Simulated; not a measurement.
CsSnBr3 (cubic perovskite), relaxed with r2SCAN. It is cubic, Pm-3m (No. 221); a = 5.841 Å in the conventional setting, 39.86 Å³ an atom. Cs is surrounded by 12 Br at 4.13 Å; Sn is surrounded by 6 Br at 2.92 Å; Br is surrounded by 2 Sn at 2.92 Å and 4 Cs at 4.13 Å.

The axes x, y and z are those of this cell:
```
Cs Sn Br
1.0
     5.84115    0.00000    0.00000
     0.00000    5.84115    0.00000
     0.00000    0.00000    5.84115
Cs Sn Br
1 1 3
Direct
  0.00000 0.00000 0.00000
  0.50000 0.50000 0.50000
  0.50000 0.50000 0.00000
  0.50000 0.00000 0.50000
  0.00000 0.50000 0.50000
```

Unstrained: With PBE the gap is 0.502 eV and direct, at R. r2SCAN gives a direct gap of 0.681 eV at R. The HSE06 gap is direct at R: 0.940 eV. Meshes: PBE 4×4×4, r2SCAN 4×4×4, HSE06 4×4×4. Strains are changes of length per length, and xy shears are angles. After each strain the atoms were relaxed again with r2SCAN within the symmetry that the strain leaves, so tilts or polar shifts that break it weren't tested; points keep the names that they have in the unstrained zone. The cell comes from a prototype generator: it can be a known phase or a hypothetical one. Spin polarisation is off.

(1) Apply xy shear, engineering strain (angle) -4.0 %. How far does the gap move, against the unstrained cell?

(2) One strain changed the r2SCAN stress by xx +1.28, yy +1.28, zz 0.00 GPa (compression positive) and the gap by -0.313 eV (PBE), -0.337 eV (r2SCAN), -0.344 eV (HSE06). Which kind of strain was it, and roughly how large?

(3) One strain changed the r2SCAN stress by xx +4.65, yy +4.65, zz +4.65 GPa (compression positive) and the gap by -0.502 eV (PBE), -0.681 eV (r2SCAN). Which kind of strain was it, and roughly how large?

(4) One strain changed the r2SCAN stress by xx -0.99, yy -0.99, zz 0.00 GPa (compression positive) and the gap by +0.108 eV (PBE), +0.114 eV (r2SCAN). Which kind of strain was it, and roughly how large?

Results:

(1) PBE: the gap goes from 0.502 to 0.447 eV (-0.055 eV). r2SCAN: the gap goes from 0.681 to 0.617 eV (-0.064 eV). HSE06: the gap goes from 0.940 to 0.881 eV (-0.059 eV). The r2SCAN energy rises by 1.1 meV an atom.

(2) Epitaxial -2.0 % in the xy plane, free normal strain +0.65 %. The pattern of the stress gives the kind; the size needs the stiffness, so it is an estimate.

(3) Isotropic -5.0 % on every length. The pattern of the stress gives the kind; the size needs the stiffness, so it is an estimate.

(4) Epitaxial +2.0 % in the xy plane, free normal strain -0.60 %. The pattern of the stress gives the kind; the size needs the stiffness, so it is an estimate.

Spin-orbit coupling is left out, which matters wherever the heavy atoms make up the band edges.

The meshes of the hybrids are coarse, so their gaps aren't converged to the digits shown.

Wall times with 5 atoms in the input: PBE single point (5 runs), 6.2 to 9.4 s each; r2SCAN single point (5 runs), 14 to 22 s each; HSE06 single point (3 runs), 8.8 to 11 min each. They ran on 2 threads (processor not recorded). Each time covers all that its run computed. The program was a development build.
